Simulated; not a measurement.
**Notes on a calculation: PbI2 in the fluorite structure**

Level of theory: DFT, PBEsol, scalar-relativistic, no spin polarisation; plane waves to 420 eV with PAW datasets, 8×8×8 k-mesh, Gaussian smearing of 0.05 eV; PAW files: the program's generated set soft_2.

This is a trial structure; measured cells of the compound in the Crystallography Open Database are in space groups P-3m1, R-3m, P63mc.

The start:

```cif
data_structure
_symmetry_space_group_name_H-M 'P 1'
_symmetry_Int_Tables_number 1
_cell_length_a 5.7075
_cell_length_b 5.7075
_cell_length_c 5.7075
_cell_angle_alpha 60.000
_cell_angle_beta 60.000
_cell_angle_gamma 60.000
_cell_volume 131.47
loop_
_atom_site_label
_atom_site_type_symbol
_atom_site_fract_x
_atom_site_fract_y
_atom_site_fract_z
_atom_site_occupancy
Pb1 Pb 0.00000 0.00000 0.00000 1
I1 I 0.25000 0.25000 0.25000 1
I2 I 0.75000 0.75000 0.75000 1
```

The steps in volume:

```
run   level  k-mesh        kind  V (Å³/atom)  P (GPa)  E − E(final) (meV/atom)  gap on the mesh (eV)
  1  PBEsol   8×8×8  fixed cell        43.82     -2.5                     38.3                  1.61
  2  PBEsol   8×8×8  fixed cell        43.09     -2.2                     27.6                  1.60
  3  PBEsol   8×8×8  fixed cell        39.26      0.1                      0.0                  1.55
```

At this volume the pressure is 0.09 GPa.

The final structure (symmetry read at 0.01 Å). The structure is cubic, space group Fm-3m (No. 225). Conventional cell: a = 7.781 Å, b = 7.781 Å, c = 7.781 Å, α = 90.00°, β = 90.00°, γ = 90.00°. Around Pb (site symmetry m-3m) lie 8 I at 3.37 Å. I (site symmetry -43m) has 4 Pb at 3.37 Å as nearest neighbours. (Shells end 15 % past the nearest neighbour.)

At the final geometry the gap, band path included, is 1.54 eV. The equation of state gives B0 = 30 GPa and B0′ = 4.7. The elastic tensor is positive definite (smallest eigenvalue 3.3 GPa). The runs in the table took roughly 0.5 core-minutes.

**Why it comes out so.**

Within 0.6 eV of the edges the projected states are 98 % I 5p at the top of the valence band and 80 % Pb 6p at the bottom of the conduction band. The lowest excitation takes an electron from I back to Pb, as in polar semiconductors.

Shannon's ionic radii give a check on the bond lengths: Pb²⁺ with 8 neighbours 1.29 Å + I⁻ 2.20 Å (six-fold value) = 3.49 Å against a computed mean of 3.37 Å. The largest miss is -3 %; bonds shorter than the sum are usual where the bond is partly covalent, as with large, soft anions.

Semilocal functionals underestimate band gaps, commonly by a third or more. For elements this heavy, spin–orbit coupling would shift levels and gaps; it isn't included here.
